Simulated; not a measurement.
What DFT gives for CaZn$_{2}$

```
CELL_PARAMETERS angstrom
-2.36501 3.69773 3.79062
4.72539 0.04713 -0.04981
2.44188 3.96761 -4.01265
ATOMIC_POSITIONS crystal
Ca 0.31497 0.07722 0.18934
Ca 0.66229 0.94872 0.78990
Zn 0.27028 0.34045 0.60621
Zn 0.86899 0.33022 0.20419
Zn 0.69493 0.64069 0.40856
Zn 0.07525 0.67532 0.76249
```

Method: PBE, no spin polarisation; PAW, plane waves to 420 eV, 4×5×3 (shifted by 0.5, 0, 0 steps) mesh, fermi-dirac occupations (width 0.1 eV), atoms fixed.

Task: What happens at the Fermi level?

Result: It is a metal, with about 3.1 states/eV a cell as the mean within 0.25 eV of the Fermi level.

Task: How is the charge shared?

Result: Bader charges in e: Ca +1.30, Zn -0.67 to -0.64. In the mean Ca gives up most and Zn takes most.

Task: What do density and ELF say about some of the short contacts?

Result: Zn–Zn at 2.52 Å: least valence density 0.29 e/Å³ and ELF 0.33 there. Ca–Zn at 2.93 Å: least valence density 0.13 e/Å³ and ELF 0.12 there. Both are smooth PAW fields, read partly inside the augmentation spheres.

Task: What does the stress say?

Result: The pressure is -2.9 GPa (compression positive), so with the atoms held at these fractions the cell would first shrink; the forces are large, so a full relaxation may end otherwise. The principal stresses -5.2, -2.8, -0.7 GPa differ, so its shape would change too.

Task: Where is the largest force?

Result: The largest is on Ca1: 0.81 eV/Å, components (-0.07, -0.46, -0.67). It makes 166° with the line to a nearest neighbour, Zn4 at 2.93 Å, pointing away from it.

Task: What is the formation energy?

Result: -0.24 eV an atom against the elements' usual phases (free molecules for gases, crystals otherwise, with no correction for O₂ or N₂), so it is bound against them; other compounds may still compete. Relaxing would lower it.

Origin: a cell with some sites substituted, so it need not be a known compound. Caveats: the k mesh is coarse if the cell is a metal.

Time and hardware: the run behind this (6 atoms in its input) took 55 s on 2 threads (processor not recorded). The program was a development build.
